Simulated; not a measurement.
Sc, dhcp: geometry optimisation

The calculation used DFT, PBEsol, plane waves (420 eV) with PAW, scalar-relativistic. The PAW files were generated under PBE, with cores re-solved for the functional.

k-point mesh 11×11×3, Fermi-Dirac smearing 0.1 eV, no spin polarisation. Cell and atoms relax.

Starting structure:

```cif
data_structure
_symmetry_space_group_name_H-M 'P 1'
_symmetry_Int_Tables_number 1
_cell_length_a 3.2822
_cell_length_b 3.2822
_cell_length_c 10.7196
_cell_angle_alpha 90.000
_cell_angle_beta 90.000
_cell_angle_gamma 120.000
_cell_volume 100.01
loop_
_atom_site_label
_atom_site_type_symbol
_atom_site_fract_x
_atom_site_fract_y
_atom_site_fract_z
_atom_site_occupancy
Sc1 Sc 0.00000 0.00000 0.00000 1
Sc2 Sc 0.00000 0.00000 0.50000 1
Sc3 Sc 0.33333 0.66667 0.25000 1
Sc4 Sc 0.66667 0.33333 0.75000 1
```

**Question.** The pressure at the start is -2.7 GPa. By how much does the volume change?

**Answer.** From 25.00 to 23.68 Å³ per atom, -5.3 %. The final cell has a = 3.247 Å, c = 10.373 Å (c/a = 3.194).

**Question.** How much energy does the relaxation gain?

**Answer.** 13.3 meV per atom.

Timing: the PBEsol relaxation behind this (4 atoms in its input) needed 11 s on 2 threads (processor not recorded). The program was a development build.
